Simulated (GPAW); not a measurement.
# TiS (F-43m) in GPAW: single point with PBE+U

Aim: the single point of TiS with PBE+U.

Everything below comes from runs of GPAW 26.7.0. Logs are shortened: lines on timing, memory, paths and dates and some standing lists are left out, and cuts for length are marked. The log counts tension as positive stress, the text compression.

## Step 1: The crystal as given

It takes space group F-43m (No. 216, cubic). Conventional cell: a = 5.922 Å, b = 5.922 Å, c = 5.922 Å, α = 90.00°, β = 90.00°, γ = 90.00°. Ti (site symmetry -43m) is surrounded by 4 S at 2.56 Å. Around S (site symmetry -43m) lie 4 Ti at 2.56 Å.

The cell comes from a database or a generator and needn't be the stable form of this composition.

## Step 2: Single point, PBE+U, collinear spin, ferromagnetic start

Contents of run.py:

```python
from ase.dft.bandgap import bandgap
from ase.io import read, write
from ase.units import GPa
from gpaw import GPAW, PW

atoms = read('TiS.xyz')
atoms.set_initial_magnetic_moments([1.0, 0.0])

calc = GPAW(mode=PW(600),
            xc='PBE',
            kpts={'size': (6, 6, 6), 'gamma': True},
            occupations={'name': 'methfessel-paxton', 'order': 0, 'width': 0.05},
            setups={'Ti': ':d,6.0'},
            nbands=19,
            convergence={'density': 1e-05, 'energy': 1e-05},
            maxiter=150,
            txt='gpaw.txt')
atoms.calc = calc
energy = atoms.get_potential_energy()
forces = atoms.get_forces()
stress = atoms.get_stress()
calc.write('gs.gpw')
write('result.traj', atoms)
print(f'Energy: {energy:.6f} eV')
print('Forces (eV/A):')
print(forces.round(4))
print('Stress (GPa):', (stress / GPa).round(3))
print('Moments:', calc.get_magnetic_moments().round(3))
print('Fermi level:', round(calc.get_fermi_level(), 4), 'eV')
print(f'Gap: {bandgap(calc)[0]:.4f} eV, direct: {bandgap(calc, direct=True)[0]:.4f} eV')
```

Contents of TiS.xyz:

```xyz
2
Lattice="0.0000000000 2.9609647500 2.9609647500 2.9609647500 0.0000000000 2.9609647500 2.9609647500 2.9609647500 0.0000000000" Properties=species:S:1:pos:R:3 pbc="T T T"
Ti     0.0000000000      0.0000000000      0.0000000000
S      1.4804823750      1.4804823750      1.4804823750
```

Potentials or basis: GPAW PAW data sets (gpaw-data 1.2.1), pw.

The run is started by

```sh
OMP_NUM_THREADS=1 python run.py
```

gpaw.txt:

```text
__  _  _
 | _ |_)|_||  |
 |__||  | ||/\| - 26.7.0

Input parameters:
  mode=PW(ecut=600.0),
  convergence={'density': 1e-05, 'energy': 1e-05},
  kpts=MonkhorstPack(size=(6, 6, 6), gamma=True),
  maxiter=150,
  nbands=19,
  occupations=Occupations(name='methfessel-paxton', order=0, width=0.05),
  setups={'Ti': ':d,6.0'},
  xc=XC(name='PBE')

Diagonalizing LCAO Hamiltonian
Converting LCAO to pw mode

           S

       Ti

Atoms  # Å, Bohr magnetons
|   | symbol |        x |        y |        z |    initial magnetic moments |
|---|--------|----------|----------|----------|-----------------------------|
| 0 |     Ti | 0.000000 | 0.000000 | 0.000000 | ( 0.0000,  0.0000,  1.0000) |
| 1 |      S | 1.480482 | 1.480482 | 1.480482 | ( 0.0000,  0.0000,  0.0000) |

Unit cell  # Å
| periodic |        x |        y |        z |  lengths |    angles |
|----------|----------|----------|----------|----------|-----------|
|      yes | 0.000000 | 2.960965 | 2.960965 | 4.187437 | 60.000000 |
|      yes | 2.960965 | 0.000000 | 2.960965 | 4.187437 | 60.000000 |
|      yes | 2.960965 | 2.960965 | 0.000000 | 4.187437 | 60.000000 |

Number of symmetries: 24
Symmetry operations  # r_c * U_cc + t_c -> r_c
|    | kind |            matrix            |
|----|------|------------------------------|
|  0 |  E   |  1, 0, 0,  0, 1, 0,  0, 0, 1 |
|  1 |  σ   |  1, 0, 0,  0, 0, 1,  0, 1, 0 |
|  2 |  σ   |  1, 0,-1,  0, 1,-1,  0, 0,-1 |
|  3 |  C3  |  1, 0,-1,  0, 0,-1,  0, 1,-1 |
|  4 |  C3  |  1,-1, 0,  0,-1, 1,  0,-1, 0 |
|  5 |  σ   |  1,-1, 0,  0,-1, 0,  0,-1, 1 |
|  6 |  σ   |  0, 1, 0,  1, 0, 0,  0, 0, 1 |
|  7 |  C3  |  0, 1, 0,  0, 0, 1,  1, 0, 0 |
|  8 |  C2  |  0, 1,-1,  1, 0,-1,  0, 0,-1 |
|  9 |  S4  |  0, 1,-1,  0, 0,-1,  1, 0,-1 |
| 10 |  C3  |  0, 0, 1,  1, 0, 0,  0, 1, 0 |
| 11 |  σ   |  0, 0, 1,  0, 1, 0,  1, 0, 0 |
| 12 |  S4  |  0, 0,-1,  1, 0,-1,  0, 1,-1 |
| 13 |  C3  |  0, 0,-1,  0, 1,-1,  1, 0,-1 |
| 14 |  S4  |  0,-1, 1,  1,-1, 0,  0,-1, 0 |
| 15 |  C2  |  0,-1, 1,  0,-1, 0,  1,-1, 0 |
| 16 |  C3  |  0,-1, 0,  1,-1, 0,  0,-1, 1 |
| 17 |  S4  |  0,-1, 0,  0,-1, 1,  1,-1, 0 |
| 18 |  S4  | -1, 1, 0, -1, 0, 1, -1, 0, 0 |
| 19 |  C3  | -1, 1, 0, -1, 0, 0, -1, 0, 1 |
| 20 |  C3  | -1, 0, 1, -1, 1, 0, -1, 0, 0 |
| 21 |  S4  | -1, 0, 1, -1, 0, 0, -1, 1, 0 |
| 22 |  σ   | -1, 0, 0, -1, 1, 0, -1, 0, 1 |
| 23 |  C2  | -1, 0, 0, -1, 0, 1, -1, 1, 0 |

BZ-sampling:
  Number of BZ points: 216
  Number of IBZ points: 16

  Monkhorst-Pack size: [6, 6, 6]
  Monkhorst-Pack shift: [0.08333333333333333, 0.08333333333333333, 0.08333333333333333]

K-points  # in reciprocal-cell coordinates
|     |                                coordinates |     weight |
|-----|--------------------------------------------|------------|
|   0 | (  0.00000000,   0.00000000,   0.00000000) | 0.00462963 |
|   1 | (  0.16666667,   0.16666667,   0.00000000) | 0.02777778 |
|   2 | (  0.16666667,   0.16666667,   0.16666667) | 0.03703704 |
|   3 | (  0.33333333,   0.16666667,   0.16666667) | 0.05555556 |
|   4 | (  0.33333333,   0.33333333,  -0.33333333) | 0.05555556 |
|   5 | (  0.33333333,   0.33333333,   0.00000000) | 0.02777778 |
|   6 | (  0.33333333,   0.33333333,   0.16666667) | 0.11111111 |
|   7 | (  0.33333333,   0.33333333,   0.33333333) | 0.03703704 |
|   8 | (  0.50000000,   0.33333333,  -0.33333333) | 0.11111111 |
|   9 | (  0.50000000,   0.33333333,  -0.16666667) | 0.05555556 |
| ... |                                            |            |
|  15 | (  0.50000000,   0.50000000,   0.50000000) | 0.01851852 |

Plane wave coefficients: 1759
Cutoff: 600.0 eV

Spin-components: 2 (collinear spins)
Bands:           19
Projectors:      11
Spin-degeneracy: 1
Datatype:        complex128

Parallelization:
  kpt:    1
  domain: 1
  band:   1

Density:
  Valence electrons: 18.0
  Components: 2
  Grid points: [24 24 24]
  Charge: 0.0  # |e|

Potential:
  Grid points: [24 24 24]

species:
  Ti:
    name:    Titanium
    Z:       22.0
    valence: 12
    core:    10
    charge:  0.0  # [|e|]
    Hubbard: {U: 6.0,  # eV
              l: 2,
              scale: True}
    compensation charges:
      type: gauss
      rc: 0.38  # [Å]
      lmax: 2
    cutoffs:
      filter: 2.23  # [Å]
      core: 1.02  # [Å]
    projectors
    | kind |    occ | energy [eV] | rcut [Å] |
    |------|--------|-------------|----------|
    |   3s |  2.000 |     -62.623 |    1.270 |
    |   4s |  2.000 |      -4.466 |    1.270 |
    |   3p |  6.000 |     -38.862 |    1.058 |
    |   4p |  0.000 |      -1.466 |    1.058 |
    |   3d |  2.000 |      -4.258 |    1.058 |
    |    d |        |      22.953 |    1.058 |

    Using partial waves for Ti as LCAO basis

  S:
    name:    Sulfur
    Z:       16.0
    valence: 6
    core:    10
    charge:  0.0  # [|e|]
    compensation charges:
      type: gauss
      rc: 0.24  # [Å]
      lmax: 2
    cutoffs:
      filter: 1.77  # [Å]
      core: 1.66  # [Å]
    projectors
    | kind |    occ | energy [eV] | rcut [Å] |
    |------|--------|-------------|----------|
    |   3s |  2.000 |     -17.254 |    0.974 |
    |   3p |  4.000 |      -7.008 |    0.979 |
    |    s |        |       9.957 |    0.974 |
    |    p |        |      20.203 |    0.979 |
    |    d |        |       0.000 |    0.900 |

    Using partial waves for S as LCAO basis

Reference energy: -34081.634179  # eV

eigensolver:
  PPCG
  Converge bands: occupied
  niter=2

density mixing:
  MSR1-Mixer
  Pratt-step length: 0.05
  Maximum mixing coefficient: 0.75
  Old densities: 10
  SVD Regularization: 0.005
  Good broyden scale: 1.0
  Trust region scale: 1.0
  Backstep threshold: 4.0
  History deletion threshold: 6.0
  Fourier metric: weight=20.0, sigma=0.015

occupation numbers:
  Methfessel-Paxton:
    width: 0.0500  # eV
    order: 0

poisson solver:
  ecut: 4800.0  # eV

xc functional:
  name: PBE with 2 nearest neighbor stencil

convergence criteria:
- Maximum integral of absolute [dens]ity change: 1e-05 electrons / valence electron
- Maximum [total energy] change in last 3 cyles: 1e-05 eV / valence electron
- Maximum integral of absolute [eigenst]ate change: 4e-08 eV^2 / valence electron
maximum number of iterations: 150

SCF iterations
|iter     | |      energy | eigst |  dens |  magmom |
|---------|-|-------------|-------|-------|---------|
|iter:   1| |   -8.342241 | +0.27 |       |  +1.0016|
|iter:   2| |   -8.177935 | -1.72 | -0.95 |  +1.0266|
|iter:   3| |   -8.012845 | -1.43 | -0.98 |  +1.3145|
|iter:   4| |   -8.461205 | -2.38 | -1.10 |  +1.5933|
|iter:   5| |   -9.746566 | -1.90 | -1.22 |  +1.9211|
|iter:   6| |  -10.875888 | -1.58 | -1.28 |  +2.0068|
|iter:   7| |  -10.936541 | -2.63 | -1.67 |  +1.9712|
|iter:   8| |  -10.944859 | -2.75 | -1.95 |  +1.9896|
|iter:   9| |  -10.952830 | -3.75 | -2.41 |  +1.9984|
|iter:  10| |  -10.952840 | -4.93 | -3.05 |  +2.0005|
|iter:  11| |  -10.952861c| -5.97 | -3.43 |  +1.9997|
|iter:  12| |  -10.952864c| -6.69 | -4.00 |  +1.9999|
|iter:  13| |  -10.952864c| -8.07c| -4.63 |  +2.0000|
|iter:  14| |  -10.952864c| -8.43c| -5.20c|  +2.0000|

Converged in 14 steps
Energy contributions relative to reference atoms: (reference = -34081.634179)

Energy contributions:
  Kinetic:          23.959080
  Coulomb:         -19.382793
  Zero:             -0.204491
  External:          0.000000
  Xc:              -15.324661
  Entropy:          -0.000000
  Spinorbit:         0.000000
  ----------------------------
  Free energy:     -10.952864
  Extrapolated:    -10.952864

dipole moment: (-20.731064, -20.731064, -20.731064)  # |e|*Ang

Total magnetic moment: (0.000000, 0.000000, 1.999995)

Local magnetic moments
|        x |        y |         z |
|----------|----------|-----------|
| 0.000000 | 0.000000 |  1.629799 |  # Ti   0
| 0.000000 | 0.000000 | -0.014660 |  # S    1

Fermi level: 4.329
Eigenvalues  # (at kpt = [0.000, 0.000, 0.000])
| band index |      eig [eV] | occ [0-1] |      eig [eV] | occ [0-1] |
|------------|---------------|-----------|---------------|-----------|
|          0 |       -52.126 |     1.000 |       -50.389 |     1.000 |
|          1 |       -28.490 |     1.000 |       -26.765 |     1.000 |
|          2 |       -28.490 |     1.000 |       -26.765 |     1.000 |
|          3 |       -28.490 |     1.000 |       -26.765 |     1.000 |
|          4 |        -8.559 |     1.000 |        -8.523 |     1.000 |
|          5 |         1.378 |     1.000 |         1.752 |     1.000 |
|          6 |         1.378 |     1.000 |         1.752 |     1.000 |
|          7 |         1.654 |     1.000 |         1.752 |     1.000 |
|          8 |         1.654 |     1.000 |         5.831 |     0.000 |
|          9 |         1.654 |     1.000 |         9.296 |     0.000 |
|         10 |         5.499 |     0.000 |         9.296 |     0.000 |
|         11 |        10.308 |     0.000 |        10.902 |     0.000 |
|         12 |        10.308 |     0.000 |        10.902 |     0.000 |
|         13 |        10.308 |     0.000 |        10.902 |     0.000 |
|         14 |        11.229 |     0.000 |        11.890 |     0.000 |
|         15 |        11.229 |     0.000 |        11.890 |     0.000 |
|         16 |        11.229 |     0.000 |        11.890 |     0.000 |
|        ... |               |           |               |           |
|         18 |        14.721 |     0.000 |        17.506 |     0.000 |

Gap: 2.867 eV
Transition (v -> c):
  (s=0, k=8, n=9, [0.50, 0.33, -0.33]) -> (s=0, k=12, n=10, [0.50, 0.50, 0.00])
Direct/indirect transitions are different
Direct gap: 3.121 eV
Transition at: (s=0, k=12, n=9, [0.50, 0.50, 0.00])

Forces  # eV/Ang
|        x |        y |        z |
|----------|----------|----------|
| -0.00000 |  0.00000 | -0.00000 |  # Ti   0
|  0.00000 | -0.00000 |  0.00000 |  # S    1

Stress tensor  # eV/Ang^3
|         x |         y |         z |
|-----------|-----------|-----------|
| -0.016876 | -0.000000 |  0.000000 |
| -0.000000 | -0.016876 | -0.000000 |
|  0.000000 | -0.000000 | -0.016876 |

# Writing to gs.gpw (mode='')
```

Wall time 49 s (1 thread of Arm Neoverse N1, shared host); peak memory 0.17 GiB.

What came out:

- Free energy: -10.9529 eV
- Pressure: 2.7 GPa
- Band gap on the k mesh: 2.87 eV, indirect (least direct gap 3.12 eV)
- Net moment: 2.00 μB per cell
- Site moments: Ti +1.63; S -0.01 μB

Levels at points of the mesh, in eV from the valence-band top:
Spin up:
```
           k point  band 6  band 7  band 8  band 9  band 10  band 11  band 12  band 13  band 14  band 15
(0.00, 0.00, 0.00)   -1.16   -1.16   -0.88   -0.88    -0.88     2.96     7.77     7.77     7.77     8.69
(0.50, 0.50, 0.00)   -3.18   -1.02   -1.02   -0.93    -0.25     2.87     6.33     6.33     7.18     8.80
(0.50, 0.50, 0.50)   -2.65   -1.74   -1.74   -0.06    -0.06     4.75     6.02     6.45     6.45     9.17
```
Spin down:
| k point | band 6 | band 7 | band 8 | band 9 | band 10 | band 11 |
| --- | --- | --- | --- | --- | --- | --- |
| (0.00, 0.00, 0.00) | -0.78 | -0.78 | -0.78 | 3.30 | 6.76 | 6.76 |
| (0.50, 0.50, 0.00) | -2.37 | -0.93 | -0.93 | 3.23 | 5.41 | 7.14 |
| (0.50, 0.50, 0.50) | -2.48 | -0.75 | -0.75 | 5.26 | 6.44 | 6.46 |
